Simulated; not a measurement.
Input, command and steps of a relaxation.

```yaml
crystal:
  lattice:
    - [7.3929381557, 0.0, 0.0]
    - [-3.6964690779, 6.4024722515, 0.0]
    - [0.0, 0.0, 4.3235546829]
  atoms:
    - { symbol: P, position: [0.3333333333, 0.6666666667, 0.0] }
    - { symbol: P, position: [0.6666666667, 0.3333333333, 0.0] }
    - { symbol: P, position: [0.0, 0.0, 0.5] }
    - { symbol: Pb, position: [0.256005, 0.0, 0.0] }
    - { symbol: Pb, position: [0.743995, 0.743995, 0.0] }
    - { symbol: Pb, position: [0.0, 0.256005, 0.0] }
    - { symbol: Pb, position: [0.589005, 0.0, 0.5] }
    - { symbol: Pb, position: [0.410995, 0.410995, 0.5] }
    - { symbol: Pb, position: [0.0, 0.589005, 0.5] }
basis:
  ecutwfc: 420
kpoints:
  mp_grid: { grid: [3, 3, 4] }
hamiltonian:
  xc: pbe
scf:
  occupations: { method: gaussian, width: 0.1 }
  lower_state_search: "off"
output:
  forces: true
  stress: true
  eigenvalues: true
relax:
  adjacent_minimum: "off"
  f_tol: 0.04
  max_steps: 70
  cell: { stress_tol: 0.4 }
```

```bash
dft run input.yaml --threads 1 --pin off --max-ram 2560MiB --backend cpu --events-out ev --progress --plain --runs-dir out
```

Method: DFT PBE, scalar-relativistic, plane waves, PAW.

Of 7 frames 7 are shown, positions in Å and forces in eV/Å; the SCF threshold varies from step to step. Steps run on the plane waves of an earlier cell, with a Pulay correction in the pressure. The basis is chosen afresh for the last frame, the zero of the energies, and at times for earlier ones too; energy and pressure step there, also at an unchanged geometry.

```xyz
9
Lattice="7.3929 0.0000 0.0000 -3.6965 6.4025 0.0000 0.0000 0.0000 4.3236" Properties=species:S:1:pos:R:3:forces:R:3 pbc="T T T" step=1 free_energy_over_end_meV_per_atom=197.84 pressure_GPa=14.10
P     0.0000    4.2683    0.0000    0.0000    0.0000    0.0000
P     3.6965    2.1342    0.0000    0.0000    0.0000    0.0000
P     0.0000    0.0000    2.1618    0.0000    0.0000    0.0000
Pb    1.8926    0.0000    0.0000    0.1785    0.0000    0.0000
Pb    2.7502    4.7634    0.0000   -0.0893   -0.1546    0.0000
Pb   -0.9463    1.6391    0.0000   -0.0893    0.1546    0.0000
Pb    4.3545    0.0000    2.1618   -0.0579    0.0000    0.0000
Pb    1.5192    2.6314    2.1618    0.0289    0.0501    0.0000
Pb   -2.1772    3.7711    2.1618    0.0289   -0.0501    0.0000
9
Lattice="7.7569 0.0000 0.0000 -3.8785 6.7177 0.0000 0.0000 0.0000 4.4919" Properties=species:S:1:pos:R:3:forces:R:3 pbc="T T T" step=2 free_energy_over_end_meV_per_atom=32.70 pressure_GPa=3.23
P     0.0000    4.4785    0.0000    0.0000    0.0000    0.0000
P     3.8785    2.2392    0.0000    0.0000    0.0000    0.0000
P     0.0000    0.0000    2.2459    0.0000    0.0000    0.0000
Pb    2.0154    0.0000    0.0000   -0.0236    0.0000    0.0000
Pb    2.8708    4.9723    0.0000    0.0118    0.0204    0.0000
Pb   -1.0077    1.7454    0.0000    0.0118   -0.0204    0.0000
Pb    4.5721    0.0000    2.2459    0.0037    0.0000    0.0000
Pb    1.5924    2.7581    2.2459   -0.0018   -0.0032    0.0000
Pb   -2.2861    3.9596    2.2459   -0.0018    0.0032    0.0000
9
Lattice="7.9212 0.0000 0.0000 -3.9606 6.8600 0.0000 0.0000 0.0000 4.4960" Properties=species:S:1:pos:R:3:forces:R:3 pbc="T T T" step=3 free_energy_over_end_meV_per_atom=14.55 pressure_GPa=0.87
P     0.0000    4.5733    0.0000    0.0000    0.0000    0.0000
P     3.9606    2.2867    0.0000    0.0000    0.0000    0.0000
P     0.0000    0.0000    2.2480    0.0000    0.0000    0.0000
Pb    2.0703    0.0000    0.0000   -0.0849    0.0000    0.0000
Pb    2.9255    5.0670    0.0000    0.0424    0.0735    0.0000
Pb   -1.0352    1.7929    0.0000    0.0424   -0.0735    0.0000
Pb    4.6839    0.0000    2.2480   -0.0258    0.0000    0.0000
Pb    1.6186    2.8036    2.2480    0.0129    0.0223    0.0000
Pb   -2.3420    4.0564    2.2480    0.0129   -0.0223    0.0000
9
Lattice="8.1509 0.0000 0.0000 -4.0754 7.0589 0.0000 0.0000 0.0000 4.3677" Properties=species:S:1:pos:R:3:forces:R:3 pbc="T T T" step=4 free_energy_over_end_meV_per_atom=6.20 pressure_GPa=-0.96
P     0.0000    4.7059    0.0000    0.0000    0.0000    0.0000
P     4.0754    2.3530    0.0000    0.0000    0.0000    0.0000
P     0.0000    0.0000    2.1838    0.0000    0.0000    0.0000
Pb    2.1404    0.0000    0.0000   -0.0582    0.0000    0.0000
Pb    3.0053    5.2053    0.0000    0.0291    0.0504    0.0000
Pb   -1.0702    1.8536    0.0000    0.0291   -0.0504    0.0000
Pb    4.8384    0.0000    2.1838   -0.0789    0.0000    0.0000
Pb    1.6562    2.8687    2.1838    0.0395    0.0684    0.0000
Pb   -2.4192    4.1902    2.1838    0.0395   -0.0684    0.0000
9
Lattice="8.1639 0.0000 0.0000 -4.0820 7.0702 0.0000 0.0000 0.0000 4.3153" Properties=species:S:1:pos:R:3:forces:R:3 pbc="T T T" step=5 free_energy_over_end_meV_per_atom=3.68 pressure_GPa=-0.64
P     0.0000    4.7135    0.0000    0.0000    0.0000    0.0000
P     4.0820    2.3567    0.0000    0.0000    0.0000    0.0000
P     0.0000    0.0000    2.1577    0.0000    0.0000    0.0000
Pb    2.1352    0.0000    0.0000   -0.0348    0.0000    0.0000
Pb    3.0144    5.2210    0.0000    0.0174    0.0301    0.0000
Pb   -1.0676    1.8492    0.0000    0.0174   -0.0301    0.0000
Pb    4.8334    0.0000    2.1577   -0.0757    0.0000    0.0000
Pb    1.6652    2.8843    2.1577    0.0379    0.0656    0.0000
Pb   -2.4167    4.1859    2.1577    0.0379   -0.0656    0.0000
9
Lattice="8.1703 0.0000 0.0000 -4.0851 7.0757 0.0000 0.0000 0.0000 4.2532" Properties=species:S:1:pos:R:3:forces:R:3 pbc="T T T" step=6 free_energy_over_end_meV_per_atom=1.85 pressure_GPa=-0.07
P     0.0000    4.7171    0.0000    0.0000    0.0000    0.0000
P     4.0851    2.3586    0.0000    0.0000    0.0000    0.0000
P     0.0000    0.0000    2.1266    0.0000    0.0000    0.0000
Pb    2.1028    0.0000    0.0000    0.0187    0.0000    0.0000
Pb    3.0337    5.2546    0.0000   -0.0094   -0.0162    0.0000
Pb   -1.0514    1.8211    0.0000   -0.0094    0.0162    0.0000
Pb    4.7644    0.0000    2.1266    0.0377    0.0000    0.0000
Pb    1.7029    2.9496    2.1266   -0.0188   -0.0326    0.0000
Pb   -2.3822    4.1261    2.1266   -0.0188    0.0326    0.0000
9
Lattice="8.1703 0.0000 0.0000 -4.0851 7.0757 0.0000 0.0000 0.0000 4.2532" Properties=species:S:1:pos:R:3:forces:R:3 pbc="T T T" step=7 free_energy_over_end_meV_per_atom=0.00 pressure_GPa=0.03
P     0.0000    4.7171    0.0000    0.0000    0.0000    0.0000
P     4.0851    2.3586    0.0000    0.0000    0.0000    0.0000
P     0.0000    0.0000    2.1266    0.0000    0.0000    0.0000
Pb    2.1028    0.0000    0.0000    0.0190    0.0000    0.0000
Pb    3.0337    5.2546    0.0000   -0.0095   -0.0164    0.0000
Pb   -1.0514    1.8211    0.0000   -0.0095    0.0164    0.0000
Pb    4.7644    0.0000    2.1266    0.0377    0.0000    0.0000
Pb    1.7029    2.9496    2.1266   -0.0188   -0.0326    0.0000
Pb   -2.3822    4.1261    2.1266   -0.0188    0.0326    0.0000
```

The start puts this composition into another compound's structure type, which needn't suit it. At the end the space group is P-62m (tolerance 0.05 Å).

It took 37 s on 1 thread of Intel(R) Xeon(R) 6975P-C (Granite Rapids) (shared host), peak memory 0.53 GiB.

The k mesh is coarse. Spin–orbit coupling is left out, which can shift energies with elements as heavy as these.